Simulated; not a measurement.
**Is this AlH3 structure a true minimum?**

The structure comes from a generated guess, relaxed at this level; another structure or a mixture of phases may lie lower.

All numbers below come from DFT PBE, scalar-relativistic, plane waves, PAW. Plane waves to 420 eV, a k mesh through Γ of 6×6×8 on the computed 8-atom cell and Gaussian smearing (0.02 eV); no spin polarisation.

The cell below (8 atoms, space group P4/mbm (No. 127)) is relaxed within its symmetry.

```
Al H
1.0
     4.71742    0.00000    0.00000
     0.00000    4.71742    0.00000
     0.00000    0.00000    3.42979
Al H
2 6
Direct
  0.50000 0.50000 0.00000
  0.00000 0.00000 0.00000
  0.81177 0.31177 0.00000
  0.68823 0.81177 0.00000
  0.50000 0.50000 0.50000
  0.18823 0.68823 0.00000
  0.31177 0.18823 0.00000
  0.00000 0.00000 0.50000
```

For the test it was strained at random (σ = 1.5 % a component), the atoms were moved at random (σ = 0.10 Å), and all was relaxed again on a coarse 4×4×4 mesh (in the run’s order of axes) with 0.10 eV smearing, with no symmetry imposed.

Question: Is the structure stable against such a distortion?

Answer: It returns, within 1 meV/atom of the unmoved cell on that mesh and with the same symmetry when read at 0.1 Å. No instability shows in this cell; modes of other wave vectors, which need another repeat, aren't tested.

Wall-clock times with 8 atoms in the input, where recorded: PBE single point, 1.3 s; PBE cell relaxation (2 runs), 13 to 26 s each. They ran on one thread of Arm Neoverse V1. Launch command: `dft run input.yaml --threads 1 --pin off --max-ram 2048MiB --backend cpu --events-out ev --progress --plain --runs-dir out`. The times give a sense of scale, and aren't a controlled comparison. The hosts were shared, and the program was a development build.
